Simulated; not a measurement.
## Notes on a calculation: AlB2-type ThSi2

**The experiment.** The Crystallography Open Database holds a cell as deposited of hexagonal ThSi2 (space group P6/mmm), temperature not stated (1961): a, c = 4.136, 4.126 Å, 20.38 Å³/atom.

Method: PBE, scalar-relativistic; no spin polarisation; PAW, 420 eV, 10×10×8 k-mesh, Gaussian smearing of 0.05 eV. The datasets are the program's generated set soft_2.

The start was a prototype's sites filled with these elements; the Crystallography Open Database holds the compound in this structure.

Starting cell, 8 % over the database's volume:

```
Th Si
1.0
     4.12915    0.00000    0.00000
    -2.06457    3.57595    0.00000
     0.00000    0.00000    4.47088
Th Si
1 2
Direct
  0.00000 0.00000 0.00000
  0.33333 0.66667 0.50000
  0.66667 0.33333 0.50000
```

The first steps of the search for zero pressure:

```tsv
run	level	k-mesh	kind	V (Å³/atom)	P (GPa)	gap on the mesh (eV)
1	PBE	6×6×4	fixed cell	22.01	-7.1	metal
2	PBE	6×6×4	shape and atoms relaxed, volume fixed	22.01	-7.3	metal
```

(1) At which volume does PBE reach zero pressure?

Answer:

(1) 20.46 Å³/atom, about 7.0 % under the start.

The steps that followed:

```tsv
run	level	k-mesh	kind	V (Å³/atom)	P (GPa)	E − E(final) (meV/atom)	gap on the mesh (eV)
3	PBE	6×6×4	shape and atoms relaxed, volume fixed	20.93	-2.8	–	metal
4	PBE	6×6×4	shape and atoms relaxed, volume fixed	20.38	0.0	–	metal
5	PBE	10×10×8	shape and atoms relaxed, volume fixed	20.38	0.4	0.1	metal
6	PBE	10×10×8	shape and atoms relaxed, volume fixed	20.46	0.0	0.0	metal
```

The cell is relaxed to zero pressure at this level.

The final structure (symmetry read at 0.01 Å). The structure is hexagonal, space group P6/mmm (No. 191). The conventional cell has a = 4.125 Å, b = 4.125 Å, c = 4.165 Å, α = 90.00°, β = 90.00°, γ = 120.00°. Around Th (site symmetry 6/mmm) lie 12 Si at 3.16 Å. Si (site symmetry -6m2) has 3 Si at 2.38 Å as nearest neighbours. (Neighbours are counted to 15 % beyond the shortest distance.)

At the final geometry the gap, band path included, is zero (metallic). The equation of state gives B0 = 109 GPa and B0′ = 5.6. Against the elements' standard states, run alike and uncorrected, the formation energy is -0.61 eV/atom. The runs in the table took roughly 0.7 core-minutes.

**Comparison.** The computed cell (4.125, 4.165 Å, 20.46 Å³/atom) differs from the database's by +0.4 % in volume, about +0.1 % in length. The axes miss by −0.3 %, +0.9 %, so errors cancel in the volume. 

Scalar-relativistic only: spin–orbit splittings of the heavy atoms' levels are missing.
